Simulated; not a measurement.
# Structure search for V2SiN2

Method: DFT PBE, scalar-relativistic, plane waves, PAW. Settings: cutoff 420 eV, Γ-centred meshes spaced at most about 0.3 Å⁻¹, and about 0.25 Å⁻¹ or finer for metals (2π included), Gaussian smearing. Spin is collinear in cells that carry moments; the others ran without spin or lost their moments.

Energies over the elements count from the elements' standard structures at the same level (N₂ as a molecule), with no fitted energy shifts.

All energies are static (0 K, no zero-point motion). Only the structures computed here compete, so a lower one can exist. Another magnetic order may lie lower.

Invented guesses were relaxed alike, and ends that match in structure, energy and magnetic state were merged. ΔE counts from the first row. Coordination counts N atoms around Si and V (those within 1.25 times the shortest such distance or 1.15 times the sum of covalent radii; a plus sign parts nearer from farther groups; the shortest distance is added where it is long for a bond). The ends were matched against large subsets of the Crystallography Open Database and the Materials Project, so a missing match doesn't prove that a structure is unreported.

```csv
#,reached from,type and space group,atoms,Å³/atom,coordination,ΔE (meV/atom),gap on mesh (eV),moments,in databases
1,"a relaxed cell, shaken at random and relaxed again",C2 (No. 5),10,11.0,"V 4, Si 2",0,0.00,none,no match
2,random cell,P4/mmm (No. 123),5,12.1,"V 4, Si 2",215,0.00,"parallel, 0.3 μB",no match
3,random cell,Cmmm (No. 65),5,12.2,"V 3, Si 2",326,0.00,none,no match
4,random cell,P-6m2 (No. 187),5,11.3,"V 2+3, Si 3 from 2.4 Å",569,0.00,none,no match
```

The lowest: Space group C2 (No. 5), monoclinic, a = 7.444 Å, b = 4.167 Å, c = 7.131 Å, β = 97.9°. V on its first site has 4 N at 1.98–2.15 Å, 2 Si at 2.45–2.55 Å, 1 Si at 2.71 Å, 2 V at 2.73–2.76 Å and 1 V at 2.93 Å; V on its second site has 2 N at 1.99–2.02 Å, 2 N at 2.15–2.19 Å, 3 Si at 2.40–2.61 Å and 4 V at 2.73–2.93 Å; Si has 2 N at 1.79–1.84 Å and 6 V at 2.40–2.71 Å; N on its first site has 1 Si at 1.84 Å and 4 V at 1.98–2.15 Å; around N on its second site lie 1 Si at 1.79 Å, 2 V at 1.99–2.02 Å and 2 V at 2.15–2.19 Å. Its energy over the elements is −0.46 eV/atom. It lies below the elements, which doesn't yet make it stable against other compounds or structures. An observed structure of this formula, if there is one, may be missing.

Space group C2 (No. 5). a = 7.444 Å, b = 4.167 Å, c = 7.131 Å, α = 90.00°, β = 97.86°, γ = 90.00°
```
atom  site  symmetry       x       y       z
   V    4c         1  0.7287  0.4496  0.6553
   V    4c         1  0.8988  0.4551  0.1499
  Si    4c         1  0.5685  0.4739  0.2353
   N    4c         1  0.7868  0.4585  0.3919
   N    4c         1  0.8415  0.6625  0.8975
```

The second: Space group P4/mmm (No. 123), tetragonal, a = 3.962 Å, c = 3.855 Å. V is surrounded by 4 N at 1.98 Å, 4 Si at 2.76 Å and 4 V at 2.80 Å; Si has 2 N at 1.93 Å and 8 V at 2.76 Å; N on its first site is surrounded by 4 V at 1.98 Å; N on its second site is surrounded by 2 Si at 1.93 Å and 4 V at 1.98 Å. Counting N atoms around Si and V, the first and the second both have V 4, Si 2. Shaken at random and relaxed again, row 4 falls into row 1, 0.57 eV/atom lower, so it is a saddle point or a shallow minimum. Cells without such a test can be saddle points. Some candidate types were left out of the draw beforehand, so a known form may be missing.
